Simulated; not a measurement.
Theory: DFT PBE, scalar-relativistic, plane waves, PAW. All cells share a 420 eV cutoff and Γ-centred k meshes spaced about 0.3 Å⁻¹ or finer (0.25 for metals, 2π included). No spin polarisation.

Temperature and zero-point effects are left out.

Two relaxed structures of In2SiH2:

1. Space group I4/mmm (No. 139), tetragonal, a = 4.930 Å, c = 6.860 Å. Around In lie 4 H at 2.80 Å and 4 Si at 3.00 Å; around Si lie 8 In at 3.00 Å and 2 H at 3.05 Å; around H lie 1 H at 0.77 Å, 4 In at 2.80 Å and 1 Si at 3.05 Å.

2. Space group Pmma (No. 51), orthorhombic, a = 5.974 Å, b = 11.855 Å, c = 3.934 Å. In has 2 In at 2.99 Å and 4 Si at 3.01 Å; Si is surrounded by 2 Si at 2.99 Å and 8 In at 3.01 Å; H has 1 H at 0.75 Å.

Question: Which form is favoured at zero pressure, and by what margin per atom?

Answer: Cell 1 is lower, by 34 meV/atom. Cell 1 has space group I4/mmm (No. 139), 16.7 Å³/atom and no gap on its mesh; cell 2 has space group Pmma (No. 51), 27.9 Å³/atom and no gap. Cell 1 and cell 2 both hold H–H pairs as short as in free H₂ molecules. Even the lower one lies +0.23 eV/atom against the reference forms of the elements (uncorrected), so neither is stable at this level. Both come from trial cells of a structure search.

Weakly bound directions are ill-defined at this level, which has no dispersion term (Pmma), and this can change margins and order among such cells. With hydrogen, zero-point motion can shift such differences by 10 meV/atom or more. With atoms moved at random, cell 1 came back. Cell 2 had no clear such test and can be a saddle point.

Wall time of the runs, where recorded: PBE cell relaxation (2 runs, 5 to 10 atoms), 45 to 87 s each on one thread; PBE phonon run, 6.6 min on 3 threads. They ran on Arm Neoverse V1. Launch command of the longest: `dft run input.yaml --threads 3 --pin off --max-ram 7680MiB --backend cpu --events-out ev --progress --plain --runs-dir out`. The times give a sense of scale, and aren't a controlled comparison. The hosts were shared with other jobs. The program was a development build.
